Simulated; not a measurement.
What DFT gives for Rb₂CdS₂

```yaml
crystal:
  lattice:
    - [0.07201, -0.08485, 6.54934]
    - [7.40885, -0.03452, 0.08144]
    - [3.63656, 7.00819, -3.32251]
  atoms:
    - { symbol: S, position: [0.90135, 0.23151, 0.82247] }
    - { symbol: S, position: [0.04297, 0.72858, 0.14964] }
    - { symbol: S, position: [0.59886, 0.08206, 0.22405] }
    - { symbol: S, position: [0.39977, 0.91490, 0.79960] }
    - { symbol: Rb, position: [0.11948, 0.17943, 0.27907] }
    - { symbol: Rb, position: [0.84946, 0.81300, 0.69087] }
    - { symbol: Rb, position: [0.35197, 0.46964, 0.70621] }
    - { symbol: Rb, position: [0.64533, 0.52103, 0.28997] }
    - { symbol: Cd, position: [0.25361, 0.99848, 0.00660] }
    - { symbol: Cd, position: [0.75158, 0.96368, 0.01307] }
```

Single point with PBE, no spin polarisation. Cutoff 420 eV, PAW datasets, 3×3×3 (shifted by 0.5, 0.5, 0 steps) k mesh, fermi-dirac filling (width 0.1 eV).

Give the Bader charges.

Bader charges in e: Rb +0.80, Cd +0.71, S -1.20 to -1.10. In the mean Rb gives up most and S takes most.

What is the character of the valence top and the conduction bottom?

Within 0.7 eV of the edges, the states project mainly on S p (91 %) below the gap and on Rb s (56 %), S p (16 %) and S s (14 %) above it.

What is the band gap?

The gap on the k mesh is 2.27 eV; the mesh may miss the band edges, so the true gap of this level can be smaller.

What is the formation energy?

-0.81 eV an atom against the elements' usual phases (free molecules for gases, crystals otherwise, with no correction for O₂ or N₂), so it is bound against them; other compounds may still compete. Relaxing would lower it.

What does the stress say?

The pressure is 3.2 GPa (compression positive), so with the atoms held at these fractions the cell would first expand; the forces are large, so a full relaxation may end otherwise. The principal stresses -0.4, 1.5, 8.4 GPa differ, so its shape would change too.

Origin: a cell with some sites substituted, so it need not be a known compound. Caveats: an odd or shifted mesh can miss the band edges, so this level's true gap may be smaller; atoms or cell far from equilibrium.

The run behind this (10 atoms in its input) took 97 s (wall time) on 2 threads (processor not recorded). The program was a development build.
